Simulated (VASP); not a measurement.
Set up this calculation in VASP 6.6.1, as the native input.

```
Task                   : work function
Functional             : r2SCAN
Potentials or basis    : VASP PAW PBE potentials, release 64 (V_sv, N)
Cutoff                 : 520 eV
k mesh                 : 13 × 13 × 1
Occupations            : methfessel-paxton, width 0.1 eV
Spin                   : no spin polarisation
Dipole correction      : yes
Further INCAR settings : ALGO = Normal; EDIFF = 1e-07
```

The structure of VN lies in POSCAR:

```
VN                                      
1.0
    2.9033097700      0.0000000000      0.0000000000
    0.0000000000      2.9033097700      0.0000000000
    0.0000000000      0.0000000000     20.1588500000
  V               N             
     4     4
Direct
     0.0000000000000000    0.0000000000000000    0.3531290596616020
     0.5000000000000000    0.5000000000000000    0.4430623817667493
     0.0000000000000000    1.0000000000000000    0.5569376182332507
     0.5000000000000000    0.5000000000000000    0.6468709403383981
     0.5000000000000000    0.5000000000000000    0.3400535777712517
     0.0000000000000000    0.0000000000000000    0.4495883607949432
     0.5000000000000000    0.5000000000000000    0.5504116392050569
     0.0000000000000000    1.0000000000000000    0.6599464222287488
```

The cell was built by a generator and needn't be a form met in nature.

The input as run:

INCAR

```
ALGO     = Normal         # electronic algorithm
DIPOL    = 0.5 0.5 0.500
EDIFF    = 1E-7           # SCF threshold, eV
ENCUT    = 520            # plane-wave cutoff, eV
IDIPOL   = 3            
ISIF     = 2              # what is computed and relaxed
ISMEAR   = 1              # smearing method
KPAR     = 2            
LASPH    = T              # aspherical terms in the spheres
LCHARG   = T              # write CHGCAR
LDIPOL   = T            
LMIXTAU  = T            
LREAL    = F              # projectors in reciprocal space
LVACPOTAV= T            
LVHAR    = T            
LWAVE    = F              # write WAVECAR
METAGGA  = R2SCAN         # meta-GGA
NELM     = 100            # most SCF steps
PREC     = Accurate       # precision mode
SIGMA    = 0.1            # smearing width, eV
```

KPOINTS

```
k-points
0
Gamma
  13 13 1
```

Potentials or basis: VASP PAW PBE potentials, release 64 (V_sv, N).

The run is started by

```sh
$ cat potpaw_PBE.64/V_sv/POTCAR potpaw_PBE.64/N/POTCAR > POTCAR
$ mpirun -np 2 vasp_std > vasp.out
```

Results of the run:

The largest force is 0.004 eV/Å and the work function of the upper face is 3.71 eV. The work function of the lower face is 3.71 eV.

Caveat: the PAW data sets were made with another functional, which shifts forces and pressure a little; the run has no spin polarisation.

Wall time 9.6 min on 2 MPI ranks on Intel(R) Xeon(R) 6975P-C (Granite Rapids) (shared host), peak memory 0.41 GiB a rank.
